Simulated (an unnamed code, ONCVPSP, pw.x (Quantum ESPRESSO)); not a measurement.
## From atom to crystal: ONCV potential for rhenium

ONCVPSP 4.0.1.1 (patched build) input, shortened (lines: element, Z, core and valence counts, functional; n l f; lmax; l rc ep ncon nbas qcut; lloc lpopt rc5 dvloc0; l nproj debl; icmod fcfact rcfact), PBEsol, scalar-relativistic:

```
  Re 75.00   10    5  -116133      upf
    1    0    2.00
    2    0    2.00
    2    1    6.00
    3    0    2.00
    3    1    6.00
    3    2   10.00
    4    0    2.00
    4    1    6.00
    4    2   10.00
    4    3   14.00
    5    0    2.00
    5    1    6.00
    5    2    5.00
    6    0    1.75
    6    1    0.25
    2
    0    1.50    0.00    4    7    8.20
    1    1.75    0.00    4    7    9.10
    2    1.50    0.00    4    9    6.00
    2    5    1.50    0.00
    0    2    1.50
    1    3    3.90
    2    0    0.40
    0    0.00    0.00
```

Crystal test: bcc Re in pw.x 7.5, no spin, 15³ k-points, Fermi–Dirac smearing 0.01 Ry, cutoffs 70/280 Ry. The reference is all-electron LAPW (unnamed code) with the same functional, mesh and smearing; V0 and B0 come from Birch–Murnaghan fits to the pressures at five volumes. Errors are pseudo minus all-electron; Δ is the rms difference of the E(V) curves that follow from these fits, minima aligned, over ±6 % about the mean V0. Mesh and smearing are coarse, so the numbers serve the comparison and aren't converged zero-temperature values; the lattice is a test structure that the element need not adopt.

| V (Å³/atom) | P all-electron (GPa) | P pseudo (GPa) |
| --- | --- | --- |
| 13.944 | 22.77 | 18.68 |
| 14.311 | 11.06 | 7.39 |
| 14.678 | 0.85 | -2.46 |
| 15.045 | -8.06 | -11.04 |
| 15.412 | -15.82 | -18.52 |

All-electron: a0 = 3.087 Å (V0 = 14.71 Å³/atom), B0 = 377.2 GPa.

Pseudopotential: mean pressure error (GPa): -3.35; a0 (Å): 3.078; a0 error (%): -0.29; B0 error (%): +0.3; Δ (meV/atom): 10.7. Atomic configuration tests: 1 of 4 tests not solved or not reliable.

Task: At the middle volume, how do free energy and pressure move when the wave cutoff is lowered (ecutrho kept at four times it)?

Result:

| cutoff (Ry) | shift of F (meV/atom) | shift of P (GPa) |
| --- | --- | --- |
| 32 | +4051.2 | -129.78 |
| 42 | +825.2 | -44.70 |
| 56 | +39.9 | -4.14 |

The run at the middle volume (120 k-points, 7 iterations) took about 34 s on one core of a shared host (Neoverse-N1, 64 threads, 124 GiB, load 55).
